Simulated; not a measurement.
# HfGe (Pm-3m): reference runs

How does HfGe come out in PBE? The cell is run as given.

Program: an electronic-structure code. These are calculated values, not measurements. Logs are shortened: lines on timing, memory, paths and dates and some standing lists are left out, and cuts for length are marked.

## 1. The cell of the first run

It takes space group Pm-3m (No. 221, cubic). Conventional cell: a = 3.596 Å, b = 3.596 Å, c = 3.596 Å, α = 90.00°, β = 90.00°, γ = 90.00°. Around Hf (site symmetry m-3m) lie 8 Ge at 3.11 Å. Ge (site symmetry m-3m) is surrounded by 8 Hf at 3.11 Å.

The cell was built by a generator and needn't be a form met in nature.

## 2. Single point, PBE (as made, not relaxed: species swapped into the ZrPd type (Pm-3m, No. 221))

Contents of input.yaml:

```yaml
crystal:
  lattice:
    - [3.59576931, 0.0, 0.0]
    - [0.0, 3.59576931, 0.0]
    - [0.0, 0.0, 3.59576931]
  atoms:
    - { symbol: Hf, position: [0.0, 0.0, 0.0] }
    - { symbol: Ge, position: [0.5, 0.5, 0.5] }
hamiltonian:
  xc: pbe
  pseudopotentials: { kind: paw }
kpoints:
  mp_grid: { grid: [7, 7, 7] }
scf:
  occupations: { method: fermi_dirac, width: 0.05 }
output:
  forces: true
  stress: true
  eigenvalues: true
```

Potentials or basis: built-in PAW.

Launch:

```console
$ dft run input.yaml --threads 2 --pin off --max-ram 5632MiB --backend cpu --events-out ev --progress --plain --runs-dir out
```

The log of the run:

```text
Warning: RAYON_NUM_THREADS=2 ignored (pool sized by the plan → 2); use --threads N
Engine: dft, x86_64-unknown-linux-gnu
Pseudopotentials: kind: paw
Pseudopotential: Hf, paw, valence charge 26, recommended cutoff 420 eV (normal), Hf.paw
Pseudopotential: Ge, paw, valence charge 14, recommended cutoff 420 eV (normal), Ge.paw
Functional definition: PBE
  parameter kappa = 0.804
  parameter beta = 0.06672455060314922
  exchange = pbe_x(kappa = kappa, mu = beta*pi^2/3)
  correlation = pbe_c(beta = beta)
Crystal: 2 atoms, lattice volume = 46.492 Å³
Basis set: ecut = 420 eV, 925 PW (Γ), exchange–correlation on 50×50×50 points (8 copies of the dense FFT grid, shifted against one another)
Bands: 24, of which v1, the nominal top of the filled ones, is band 20 counted from 1 (19 counted from 0)
Symmetry: 48 space group operations
Space group: Pm-3m (ITA 221), of the structure as read, at distance tolerance 3.6e-5 Å
k-points: 20 of 343
Non-local potential: Hf, projectors of the file, l = 0: 3, l = 1: 2, l = 2: 2, l = 3: 3
Non-local potential: Ge, projectors of the file, l = 0: 2, l = 1: 2, l = 2: 3, l = 3: 1
PAW form: soft (Blöchl's): semilocal exchange-correlation on the pseudo side does not see the compensation charge
PAW one-centre angular grid: Hf, 590 points (default); XC on 64 Gauss nodes
PAW one-centre angular grid: Ge, 590 points (default); XC on 64 Gauss nodes
Initial density: superposition of atomic densities (neutral atoms: chi_scale 0, normalization atom), corrected by the library's trained network
Initial wavefunctions: pseudopotential atomic-orbital guess
Functional: x = pbe(κ = 0.804, μ = 0.2195149727645171), c = pbe(β = 0.06672455060314922)
SCF iter   1: F=—  HF=-20016.372324 eV  |F-HF|=—  |Δ(HF+E_count)|=         —  Δρ=2.33e-3  dr2=1.33e-3  ethr=1.77e-3  ⟨swp⟩=4.2  Hψ=1696  notcnv=0
preconditioner: auto → Kerker (q_TF=auto, 2.661 Å⁻¹)  [metal: Δε(μ)=0.008 eV  Ē_g=18.937 eV  σ=0.050 eV  W_gap=0.04  n_scr=18 (ndim 8)  ℏωp=33.6 eV  f_vac=0.000  D(μ)=2.60/eV (n_scr^D=26)]
SCF iter   2: F=—  HF=-20016.373003 eV  |F-HF|=—  |Δ(HF+E_count)|=   6.79e-4  Δρ=1.51e-3  dr2=4.88e-4  ethr=3.34e-6  ⟨swp⟩=2.0  Hψ=738  notcnv=0
SCF iter   3: F=—  HF=-20016.373398 eV  |F-HF|=—  |Δ(HF+E_count)|=   3.95e-4  Δρ=3.47e-4  dr2=3.74e-5  ethr=1.22e-6  ⟨swp⟩=2.2  Hψ=753  notcnv=0
SCF iter   4: F=—  HF=-20016.373385 eV  |F-HF|=—  |Δ(HF+E_count)|=   1.37e-5  Δρ=1.49e-4  dr2=1.06e-5  ethr=9.36e-8  ⟨swp⟩=2.0  Hψ=859  notcnv=0
SCF iter   5: F=—  HF=-20016.373384 eV  |F-HF|=—  |Δ(HF+E_count)|=   7.68e-7  Δρ=7.46e-5  dr2=2.17e-6  ethr=2.65e-8  ⟨swp⟩=2.0  Hψ=877  notcnv=0
SCF iter   6: F=—  HF=-20016.373384 eV  |F-HF|=—  |Δ(HF+E_count)|=   2.57e-7  Δρ=2.20e-5  dr2=1.65e-7  ethr=5.41e-9  ⟨swp⟩=2.0  Hψ=788  notcnv=0
SCF iter   7: F=-20016.373384 eV  HF=-20016.373384 eV  |F-HF|=9.73e-9  |Δ(HF+E_count)|=   1.07e-7  Δρ=7.26e-6  dr2=2.27e-8  ethr=2.50e-10  ⟨swp⟩=4.7  Hψ=1776  notcnv=0
SCF 1 converged in 7 iterations: F = -20016.373384 eV  dr2 = 2.27e-8
SCF converged after 7 iterations
Free energy (F): -20016.373384 eV
Harris-Foulkes:  -20016.373384 eV  (|F-HF|=9.73e-9)
Internal energy: -20016.351040 eV  (E = F + TS)
E sigma→0 (E₀):  -20016.362212 eV
Entropy (-TS):   -0.022344 eV (-11.172 meV/atom)
Fermi energy:    13.777426 eV
--- Per-component energies (eV) ---
  E_band       = -211.381929
  E_kinetic    = 525.982022
  E_local      = -7849.759563  (includes V_loc(G=0)·N_el)
  E_nonlocal   = -828.744893
  E_hartree    = 3574.826441
  E_xc         = -371.953157
  E_vxc        = -325.988463  (∫ρ·V_xc dr)
  E_paw        = -8943.791673  (= ΣΔE_a)
  E_vpaw       = 1117.464155  (= ΣTr[D̂ρ^β])
  E_aug_tail   = 0.000383  (compensation charges beyond the density's cutoff)
  E_ewald      = -6122.910600
  E_smearing   = -0.022344  (= −TS)
  E_closure    = -0.000000  (closes the sum)
  Σ components = -20016.373384   (vs F -20016.373384, Δ=0.00e0)
--- Forces (eV/Å), atoms counted from 1 ---
  atom   1  Hf    -0.00000000    -0.00000000     0.00000000
  atom   2  Ge     0.00000000    -0.00000000     0.00000000
  max |Σ_I F_I| component: 5.52e-30 eV/Å
--- Stress (GPa, compression-positive) ---
      -15.732491       0.000000       0.000000
        0.000000     -15.732491       0.000000
        0.000000       0.000000     -15.732491
  P = ⅓ Tr σ = -15.7325 GPa (-157.325 kbar)
--- Band table (eV; the first three rows and the last of 20) ---
  k-point 0: bands = ["-49.0096", "-17.5427", "-17.5427", "-17.5427", "-10.3622", "-10.3622", "-10.3575", "-10.3575", "-10.3575", "0.9999", "1.0039", "1.0039", "1.0039", "1.0162", "1.0162", "1.0162", "3.4809", "12.7296", "12.7296", "15.2309", "15.2309", "15.2309", "16.5492", "16.5540"]
  k-point 1: bands = ["-49.0090", "-17.5650", "-17.5409", "-17.5409", "-10.3620", "-10.3590", "-10.3580", "-10.3580", "-10.3574", "0.9996", "1.0032", "1.0048", "1.0048", "1.0133", "1.0172", "1.0172", "3.7235", "12.0361", "12.8410", "14.5725", "14.6397", "14.6397", "16.5961", "17.3154"]
  k-point 2: bands = ["-49.0076", "-17.6147", "-17.5369", "-17.5369", "-10.3616", "-10.3591", "-10.3591", "-10.3572", "-10.3518", "0.9988", "1.0017", "1.0066", "1.0066", "1.0067", "1.0197", "1.0197", "4.4009", "10.1503", "13.1185", "13.9090", "13.9090", "15.4776", "16.6939", "18.6168"]
  k-point 19: bands = ["-49.0004", "-17.6293", "-17.6290", "-17.6290", "-10.3642", "-10.3633", "-10.3633", "-10.3377", "-10.3377", "0.9849", "1.0108", "1.0109", "1.0109", "1.0121", "1.0121", "1.0124", "7.2769", "10.4696", "10.4696", "10.9979", "15.5299", "16.0880", "16.0880", "18.5367"]
```

Run time: 1.9 s. Hardware: 2 threads of Intel Xeon at 2.50GHz (Skylake/Cascade Lake), shared host; peak memory 0.35 GiB.

Results:

```
Free energy            : -20016.3734 eV
Pressure               : -15.7 GPa
Band gap on the k mesh : none (metal or under the smearing width)
```

Caveat: so large a pressure means that the cell lies far from this level's equilibrium, or that cutoff or potentials fall short.
